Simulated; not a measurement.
Start of a relaxation of In3GaAs2:

```
In Ga As
1.0
     4.45695    0.00000    0.00000
     0.00000    4.45695    0.00000
     0.00000    0.00000    8.62295
In Ga As
3 1 2
Cartesian
  2.2285 2.2285 2.3612
  2.2285 0.0000 2.9353
  0.0000 2.2285 2.9353
  0.0000 0.0000 2.5709
  0.0000 0.0000 8.0623
  2.2285 2.2285 6.0789
```

All numbers below come from DFT PBE, scalar-relativistic, plane waves, PAW. Cutoff 420 eV, Gaussian smearing, Γ-centred meshes. Cell and atoms relax first on a coarse mesh and then on a finer one. In between, the cell is made exact in the group found at 0.06 Å. In metals the finer mesh still leaves noise of several meV/atom or more. The steps can't lower the symmetry of their start. No spin polarisation.

A guess keeps its type if space group and coordination stay and the shape of the cell changes little (axis ratios within about 15 %, angles within 6°); the volume may change.

**Question.** Will the relaxed cell still be of the starting type?

**Answer.** It doesn't keep its type. The symmetry stays P4mm (No. 99). The volume per atom grows by 1.6 %, from 28.5 to 29.0 Å³. The shortest distance goes from 2.26 Å (In–Ga) to 2.39 Å (Ga–As). The ratio c/a of the conventional cell changes by a factor of 1.05. Counting neighbours within 15 % of an atom's shortest distance, the start has As 1/9, Ga 4, In 4 and the end As 1/5, Ga 1, In 5/8. In detail, at the end around In on a site of symmetry 4mm lie 1 As at 2.86 Å, 4 As at 3.13 Å, 4 Ga at 4.06 Å and 4 In at 4.41 Å; around Ga lie 1 As at 2.39 Å and 4 In at 2.81 Å; As on its first site has 1 Ga at 2.39 Å and 4 In at 3.13 Å; 2 more sites not described.

```
In Ga As
1.0
     4.41274    0.00000    0.00000
     0.00000    4.41274    0.00000
     0.00000    0.00000    8.93645
In Ga As
3 1 2
Direct
  0.50000 0.50000 0.98815
  0.50000 0.00000 0.47303
  0.00000 0.50000 0.47303
  0.00000 0.00000 0.27921
  0.00000 0.00000 0.01158
  0.50000 0.50000 0.66773
```

Formation energies are uncorrected and refer to the elements' standard structures at the same level.

**Question.** At what energy does it end?

**Answer.** +0.08 eV/atom. It can't be a ground state, since the elements alone are lower.

The last run used an 8×8×4 mesh (in the run's order of axes) for its 6-atom cell and Gaussian smearing of 0.10 eV. The reference form of As is held partly by dispersion forces, which this level lacks. A structure relaxed within its symmetry needn't be a true minimum. Another cell of In3GaAs2 relaxed alike, in P-3m1, lies 40 meV/atom lower, so this cell isn't the stable form at this level.

In counts of neighbours, a slash parts the counts of unlike sites.

Wall times with 6 atoms in the input, where recorded: PBE single point, 14 s; PBE cell relaxation (3 runs), 6.1 to 12 min each. They ran on one thread of AMD EPYC (Zen 3). Launch command: `dft run input.yaml --threads 1 --pin off --max-ram 2560MiB --backend cpu --events-out ev --progress --plain --runs-dir out`. This isn't a like-for-like benchmark. The hosts were shared, and the program was a development build.
